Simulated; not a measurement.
# Forms of Ta2F: one energy to predict

These are results of an electronic-structure code, DFT PBE, scalar-relativistic, plane waves, PAW, not measurements. All cells share a 420 eV cutoff and Γ-centred k meshes spaced at most about 0.3 Å⁻¹ (about 0.25 or finer for metals, 2π included). No spin polarisation.

Temperature and zero-point effects are left out. Rows are sorted by volume; energies count from the lowest form computed. Coordination counts F atoms around Ta (those within 1.25 times the shortest such distance or 1.15 times the sum of covalent radii; the shortest distance is added where it is long for a bond). The table shows 6 of 8 forms computed.

| row | form | source | atoms | coordination | V (Å³/atom) | gap on mesh (eV) | ΔE (meV/atom) |
| --- | --- | --- | --- | --- | --- | --- | --- |
| 1 | anti-rutile type, P4_2/mnm | invented | 6 | Ta 3 | 15.6 | 0 | 709 |
| 2 | anti-cadmium chloride type, R-3m | invented | 3 | Ta 3 | 16.3 | 0 | 118 |
| 3 | C2/m | invented | 3 | Ta 2 | 16.6 | 0 | 0 |
| 4 | Cmmm | invented | 3 | Ta 1 | 17.1 | 0 | 242 |
| 5 | anti-cadmium iodide type, P-3m1 | invented | 3 | Ta 3 from 2.7 Å | 17.1 | 0 | 223 |
| 6 | P4/mmm | invented | 3 | Ta 1 | 17.7 | 0 | ? |

The cell of row 6:

Space group P4/mmm (No. 123). a = 2.761 Å, b = 2.761 Å, c = 6.974 Å, α = 90.00°, β = 90.00°, γ = 90.00°
| atom | site | symmetry | x | y | z |
| --- | --- | --- | --- | --- | --- |
| Ta | 2g | 4mm | 0.0000 | 0.0000 | 0.2996 |
| F | 1a | 4/mmm | 0.0000 | 0.0000 | 0.0000 |

Question: Estimate the missing energy, and say where the row ranks.

Answer: 0.35 eV/atom, which puts it above row 4 and below row 1. Counting F atoms around Ta, row 6 has Ta 1 and the lowest form (row 3) has Ta 2.

An observed structure of this formula, if there is one, may be missing.

Spin–orbit coupling, which can matter for Ta, is left out. In C2/m, R-3m, P-3m1, Cmmm, P4/mmm an odd number of electrons in the primitive cell allows no gap without spin; a larger cell or a magnetic state could open one. A magnetic state wasn't ruled out in cells without spin, among them C2/m, R-3m, P-3m1, Cmmm, P4/mmm. Cells relaxed within their symmetry can be saddle points. Some types were kept out of the candidates beforehand, so the set may lack a known form.

The energies follow neither density nor fluorine count: the densest cell, anti-rutile, is the highest of the computed values shown, and forms with three F around Ta run from 118 to 709 meV/atom. This suggests that metal-metal bonding matters at least as much as Ta–F contacts. With so little fluorine, tantalum keeps most of its valence electrons, and these gain most from spreading over many Ta neighbours, as in the body-centred metal.

The P4/mmm cell serves that need poorly. Its Ta atoms form double layers of square nets stacked directly atop one another, a slab of simple cubic metal, with fluorine bridging linearly between slabs. Such open packing is unfavourable for a group 5 metal, which makes a fairly high energy plausible, though the estimate of 0.35 eV/atom remains a judgement by analogy. The ranking compares polymorphs only and doesn't show that any of them would resist disproportionation into tantalum metal and the pentafluoride.
